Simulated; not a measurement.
**MnF2: one geometry, two states**

An SCF can end in more than one state. Here MnF2, a distorted cell, is run from each state found earlier: which lies lowest, and what else changes?

Computed, not measured: unnamed code, DFT, HSE06, plane waves, PAW.

## (1) The structure

Cell: a = 4.841 Å, b = 4.820 Å, c = 3.287 Å, α = 89.28°, β = 90.69°, γ = 90.00°. Nearest neighbours (Å): Mn1: 6 F at 2.01 to 2.26; Mn2: 6 F at 2.00 to 2.18; F3: 3 Mn at 2.08 to 2.18; F4: 3 Mn at 2.00 to 2.15; F5: 3 Mn at 2.07 to 2.10; F6: 3 Mn at 2.01 to 2.26.

As a file:

```
Mn F
1.0
     4.84130   -0.00001   -0.02902
    -0.00001    4.82034    0.03043
    -0.01972    0.02067    3.28668
Mn F
2 4
Direct
  0.99823 0.99446 0.98311
  0.49445 0.51086 0.49542
  0.30207 0.30713 0.97630
  0.20038 0.80276 0.48148
  0.68387 0.69399 0.99841
  0.81196 0.20624 0.52548
```

The states: A, Mn1 down, Mn2 up (collinear spin); B, Mn1 up, Mn2 up (collinear spin).

## (2) State A: the run

Input file input.yaml:

```yaml
crystal:
  lattice:
    - [4.841301, -1.4e-05, -0.029025]
    - [-1.4e-05, 4.820341, 0.03043]
    - [-0.019716, 0.02067, 3.286676]
  atoms:
    - { symbol: Mn, position: [0.998233, 0.994459, 0.983115], spin: -4.16 }
    - { symbol: Mn, position: [0.494454, 0.510857, 0.495422], spin: 4.15 }
    - { symbol: F, position: [0.302068, 0.307127, 0.976302] }
    - { symbol: F, position: [0.20038, 0.802762, 0.481476] }
    - { symbol: F, position: [0.683868, 0.693991, 0.99841] }
    - { symbol: F, position: [0.811961, 0.206239, 0.525476] }
kpoints:
  mp_grid: { grid: [2, 2, 3], shift: [0, 0, 0] }
magnetization:
  spin_polarized: true
scf:
  occupations: { method: gaussian, width: 0.0491 }
  lower_state_search: full
hamiltonian:
  pseudopotentials: { kind: paw }
  xc: hse06
basis:
  ecutwfc: 420
  fft_grid_basis: typed
output:
  forces: true
  stress: true
  eigenvalues: true
  populations: true
  elf: true
  write_potential: true
  volumetric_format: npy
  dos:
    e_range: [-12, 8]
    de: 0.05
    projected: { site_lists: { F: [F], Mn: [Mn] } }
    method: { smearing: { sigma: 0.1, scheme: gaussian } }
```

The log of the run, shortened:

```text
Warning: output.stress: scf.convergence.dr2_threshold = 1e-7 eV (the SCF's general default) is looser than the 6e-10 eV advised for a printed stress (1e-10 eV for each atom of the cell: 6). What an SCF threshold leaves in a stress goes as its square root, and in the free energy as the [...]
Warning: output.stress: scf.exx.energy_threshold = 1e-6 eV is looser than the 6e-8 eV advised for a stress under a hybrid functional (1e-8 eV for each atom of the cell: 6). Every SCF of the exchange loop can meet its threshold on dr2 while the loop round them stops early: no threshold on [...]
Warning: RAYON_NUM_THREADS=2 ignored (pool sized by the plan → 2); use --threads N
[...]
the run goes by scf.lower_state_search full: where its kind and settings allow, a search for a lower-energy state can add stability tests and further SCF calculations, which can take many times as long as the SCF (see the manual's entry of the key); standard usually adds fewer, off none
[...]
Pseudopotentials: kind: paw
Pseudopotential: Mn, paw, valence charge 15, recommended cutoff 420 eV (normal), Mn.paw
Pseudopotential: F, paw, valence charge 7, recommended cutoff 420 eV (normal), F.paw
Functional definition: HSE06
[...]
Crystal: 6 atoms, lattice volume = 76.694 Å³
Basis set: ecut = 420 eV, 1503 PW (Γ), exchange–correlation on 72×72×48 points (8 copies of the dense FFT grid, shifted against one another)
Bands: 40, of which v1, the nominal top of the filled ones, is band 29 counted from 1 (28 counted from 0)
Symmetry: 1 space group operations
Space group: P1 (ITA 1), of the structure as read, at distance tolerance 4.2e-5 Å
Magnetic group: BNS 1.1 (UNI 1), of the structure as read, at distance tolerance 4.2e-5 Å
[...]
hybrid outer 3: dexx = +3.475e-9 eV, tail = 2.15e-10 eV, Δε = 1.75e-4 eV (about 1.04e-5 eV left of the loop's levels), ΔF = 1.24e-4 eV/Å (tail 2.84e-5)
hybrid SCF converged: 3 outer / 17 inner (+9 warm-up), last move |dexx| = 3.48e-9 eV, tail = 2.15e-10 eV
Magnetization: 0.0000 μB (29.0000 up, 29.0000 down)
Absolute magnetization: 9.7342 μB (∫|ρ↑−ρ↓|, with the PAW one-centre terms)
Spin contamination: 4.9803 ħ² per cell (⟨S²⟩ above its minimum at these occupations)
Per-site moments (μB) at R_I (Å): [(-4.163215299283606, 0.8298136942624702), (4.1499102510349175, 0.8256225755931111), (0.02634035715267495, 0.8579864193238798), (-0.016937198306706324, 0.8256225755931111), (0.03152822645867221, 0.8542184583090081), (-0.03098692928035779, 0.8298136942624702)]
Free energy (F): -11034.463769 eV
Frozen-core exchange: fock
[...]
E sigma→0 (E₀):  -11034.463769 eV
Fermi energy:    7.583349 eV
[...]
--- Forces (eV/Å), atoms counted from 1 ---
  atom   1  Mn     0.11451295     0.17477038     0.44066593
  atom   2  Mn     0.27448307    -0.82036955    -0.15538207
  atom   3  F     -0.08952138    -0.17991705     0.30944077
  atom   4  F     -0.52171560     0.41831048     0.03805526
  atom   5  F      0.42471791     0.41073295    -0.00252660
  atom   6  F     -0.20248145    -0.00352083    -0.63024518
[...]
--- Stress (GPa, compression-positive) ---
        4.420417      -0.849729       0.769617
       -0.849729       4.224691      -1.527033
        0.769617      -1.527033       4.666041
  P = ⅓ Tr σ = 4.4370 GPa (44.370 kbar)
--- Band table (eV; the first three rows and the last of 16) ---
[...]
--- Löwdin populations: 6 sites ---
  site symbol       q [e]    m [muB]
     0     Mn     13.5225    -4.7684
     1     Mn     13.5307     4.7567
     2      F      7.6962     0.0299
     3      F      7.6845    -0.0182
     4      F      7.6880     0.0378
     5      F      7.6938    -0.0385
  spilling = 0.003179 (of n_electrons = 58.000000)
```

Wall time 76 s (2 threads, shared host); peak memory 1.4 GiB.

## (3) State A: levels and charges

States per cell by energy window, from dos.tsv and pdos.tsv (Gaussian smearing of 0.1 eV; eV from the Fermi level):

```csv
from,to,total,up,down,F p,Mn d
-11.0,-10.0,0.01,0.00,0.00,0.01,0.00
-10.0,-9.0,2.36,1.17,1.19,1.97,0.23
-9.0,-8.0,7.37,3.70,3.67,6.11,1.05
-8.0,-7.0,8.28,4.15,4.13,7.61,0.56
-7.0,-6.0,5.92,2.94,2.98,5.71,0.17
-6.0,-5.0,0.06,0.03,0.03,0.06,0.00
-5.0,-4.0,2.86,0.61,2.25,0.24,2.59
-4.0,-3.0,4.14,2.54,1.60,0.57,3.52
-3.0,-2.0,3.00,1.85,1.15,0.75,2.17
-2.0,-1.0,0.00,0.00,0.00,0.00,0.00
-1.0,0.0,0.00,0.00,0.00,0.00,0.00
0.0,1.0,0.00,0.00,0.00,0.00,0.00
1.0,2.0,0.00,0.00,0.00,0.00,0.00
2.0,3.0,0.17,0.08,0.08,0.00,0.00
3.0,4.0,0.41,0.32,0.09,0.01,0.35
4.0,5.0,6.90,3.53,3.36,0.22,5.69
5.0,6.0,3.28,1.65,1.64,0.20,2.62
```

On the mesh the valence top lies at -2.26 eV and the conduction bottom at 2.26 eV on this scale.

Gathered by element (positive charge: electrons given up): Löwdin charges also hold the electrons that the projection spills.

| element | atoms | Löwdin charge (e) | sphere moment, size (μB) |
| --- | --- | --- | --- |
| Mn | 2 | +1.47 to +1.48 | 4.15 to 4.16 |
| F | 4 | -0.70 to -0.69 | 0.02 to 0.03 |

Löwdin charges rest on a small set of atomic orbitals that misses 0.3 % of the electrons, so they need not add up to the cell's charge and can differ from Bader's even in sign.

The main site moments: Mn1 down, Mn2 up.

## (4) State B: the run

input.yaml, as its differences from that of step 2:

```diff
@@ -6,4 +6,4 @@
   atoms:
-    - { symbol: Mn, position: [0.998233, 0.994459, 0.983115], spin: -4.16 }
-    - { symbol: Mn, position: [0.494454, 0.510857, 0.495422], spin: 4.15 }
+    - { symbol: Mn, position: [0.998233, 0.994459, 0.983115], spin: 4.17 }
+    - { symbol: Mn, position: [0.494454, 0.510857, 0.495422], spin: 4.16 }
     - { symbol: F, position: [0.302068, 0.307127, 0.976302] }
@@ -18,3 +18,2 @@
   occupations: { method: gaussian, width: 0.0491 }
-  lower_state_search: full
 hamiltonian:
```

The log of the run, shortened:

```text
Warning: output.stress: scf.convergence.dr2_threshold = 1e-7 eV (the SCF's general default) is looser than the 6e-10 eV advised for a printed stress (1e-10 eV for each atom of the cell: 6). What an SCF threshold leaves in a stress goes as its square root, and in the free energy as the [...]
Warning: output.stress: scf.exx.energy_threshold = 1e-6 eV is looser than the 6e-8 eV advised for a stress under a hybrid functional (1e-8 eV for each atom of the cell: 6). Every SCF of the exchange loop can meet its threshold on dr2 while the loop round them stops early: no threshold on [...]
Warning: RAYON_NUM_THREADS=2 ignored (pool sized by the plan → 2); use --threads N
[...]
[... 4 set-up lines as earlier in the session ...]
[...]
Crystal: 6 atoms, lattice volume = 76.694 Å³
Basis set: ecut = 420 eV, 1503 PW (Γ), exchange–correlation on 72×72×48 points (8 copies of the dense FFT grid, shifted against one another)
[...]
Free energy (F): -11034.409571 eV
Frozen-core exchange: fock
[...]
E sigma→0 (E₀):  -11034.409571 eV
Fermi energy:    7.697240 eV
[...]
--- Forces (eV/Å), atoms counted from 1 ---
  atom   1  Mn     0.11313391     0.18423187     0.45193634
  atom   2  Mn     0.28164086    -0.83843550    -0.15745295
  atom   3  F     -0.06994948    -0.16000893     0.31518739
  atom   4  F     -0.55066317     0.44709872     0.03677427
  atom   5  F      0.40446278     0.39120820    -0.00260188
  atom   6  F     -0.17862895    -0.02408584    -0.64384016
[...]
--- Stress (GPa, compression-positive) ---
        4.925752      -0.873869       0.788799
       -0.873869       4.712112      -1.582641
        0.788799      -1.582641       5.307317
  P = ⅓ Tr σ = 4.9817 GPa (49.817 kbar)
--- Band table (eV; the first three rows and the last of 16) ---
[...]
--- Löwdin populations: 6 sites ---
  site symbol       q [e]    m [muB]
     0     Mn     13.5170     4.7850
     1     Mn     13.5268     4.7709
     2      F      7.6981     0.0974
     3      F      7.6871     0.1058
     4      F      7.6901     0.1041
     5      F      7.6957     0.0974
  spilling = 0.003194 (of n_electrons = 58.000000)
```

It took 24 s on 2 threads of an x86-64 CPU, shared host; peak memory 0.67 GiB.

## (5) State B: levels and charges

Counts of states in windows (eV from the Fermi level; Gaussian smearing of 0.1 eV), total and projected:

```
 from    to  total    up  down   F p  Mn d
-10.0  -9.0   3.50  2.73  0.76  2.89  0.41
 -9.0  -8.0   6.68  4.03  2.66  5.69  0.82
 -8.0  -7.0   8.26  3.30  4.98  7.64  0.53
 -7.0  -6.0   5.34  1.78  3.56  5.20  0.12
 -6.0  -5.0   0.04  0.00  0.04  0.04  0.00
 -5.0  -4.0   4.35  4.35  0.00  0.27  4.06
 -4.0  -3.0   3.29  3.29  0.00  0.52  2.69
 -3.0  -2.0   2.21  2.21  0.00  0.63  1.53
 -2.0  -1.0   0.15  0.15  0.00  0.05  0.09
 -1.0   0.0   0.00  0.00  0.00  0.00  0.00
  0.0   1.0   0.00  0.00  0.00  0.00  0.00
  1.0   2.0   0.08  0.08  0.00  0.00  0.00
  2.0   3.0   0.08  0.00  0.08  0.00  0.01
  3.0   4.0   1.20  0.02  1.18  0.02  1.07
  4.0   5.0   6.12  0.48  5.64  0.18  5.14
```

On the mesh the valence top lies at -1.77 eV and the conduction bottom at 1.77 eV on this scale.

Gathered by element (positive charge: electrons given up): Löwdin charges also hold the electrons that the projection spills.

| element | atoms | Löwdin charge (e) | sphere moment, size (μB) |
| --- | --- | --- | --- |
| Mn | 2 | +1.47 to +1.48 | 4.16 to 4.18 |
| F | 4 | -0.70 to -0.69 | 0.08 to 0.09 |

Löwdin charges rest on a small set of atomic orbitals that misses 0.3 % of the electrons, so they need not add up to the cell's charge and can differ from Bader's even in sign.

The main site moments: Mn1 up, Mn2 up.

## (6) Comparison

| state | free energy (meV/atom) | largest site moment (μB) | size of the net moment (μB/cell) | gap (eV) | pressure (GPa) | largest force (eV/Å) | SCF cycles |
| --- | --- | --- | --- | --- | --- | --- | --- |
| A | 0.0 | 4.16 | 0.00 | 4.52 | 4.4 | 0.88 | 26 |
| B | 9.0 | 4.18 | 10.00 | 3.54 | 5.0 | 0.90 | 28 |

**Reading.** State A lies lowest, 9.0 meV per atom under state B. At the same volume their pressures differ by 0.5 GPa. Every run converged, so convergence alone does not show that a state is the lowest.

Keep in mind: hybrid functional on a coarse k mesh, so gap or metal on the mesh may not be true; the exchange threshold is loose for a stress; the SCF threshold is loose for a stress.
